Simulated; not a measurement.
Crystal: CoS.

```
Co S
1.0
     3.45552    0.00000    0.00000
    -1.72776    2.99257    0.00000
     0.00000    0.00000    6.74484
Co S
2 2
Direct
  0.00000 0.00000 0.00000
  0.00000 0.00000 0.50000
  0.66667 0.33333 0.25000
  0.66667 0.33333 0.75000
```

Measurements of this composition are mostly on another form, of space group No. 194.

The cell isn't the ideal one: another cell of the same crystal, with 4 atoms.

Base run:

* Program: an electronic-structure code
* Functional: PBE
* Potentials or basis: built-in PAW
* Cutoff: 420 eV
* Density cutoff: 1680 eV
* k mesh: 9 × 9 × 4
* Occupations: fermi-dirac, width 0.05 eV
* Spin: collinear spin, antiferromagnetic start
* Starting moments: [2.0, -2.0, 0.0, 0.0] μB
* Hubbard terms: Co d U = 2 eV

Its results: band gap on the k mesh none (metal or under the smearing width); pressure -9.6 GPa; net moment 0.00 μB per cell; site moments Co +2.35, -2.35; S -0.00 μB; largest force 0.170 eV/Å.

Q: The run is repeated on the same cell with these changes: hubbard terms from Co d U = 2 eV to Co d U = 4 eV. What comes out?

A: Band gap on the k mesh 0.18 eV; pressure -6.3 GPa; net moment 0.00 μB per cell; site moments Co +2.50, -2.50; S -0.00 μB; largest force 0.082 eV/Å.

Caveats: the magnetic or orbital state may not be the lowest; the density of states is complete only up to the lowest level of the last band computed; odd divisions of the mesh miss points on the zone boundary, where band edges often lie, so the gap on the mesh can be too wide (some runs).

A k mesh can miss the band edges.

Not every run made on this cell is shown here.

Of two timed runs behind this (inputs of 4 atoms), the shorter took 74 s of wall time and the longer 3.8 min, on 2 threads of AMD EPYC 9R45 (Zen 5) or Intel Xeon 6975P-C (Granite Rapids). Launch command: `dft run input.yaml --threads 2 --pin off --max-ram 5632MiB --backend cpu --events-out ev --progress --plain --runs-dir out`. The hosts were shared, so the times are rough. The program was a development build.
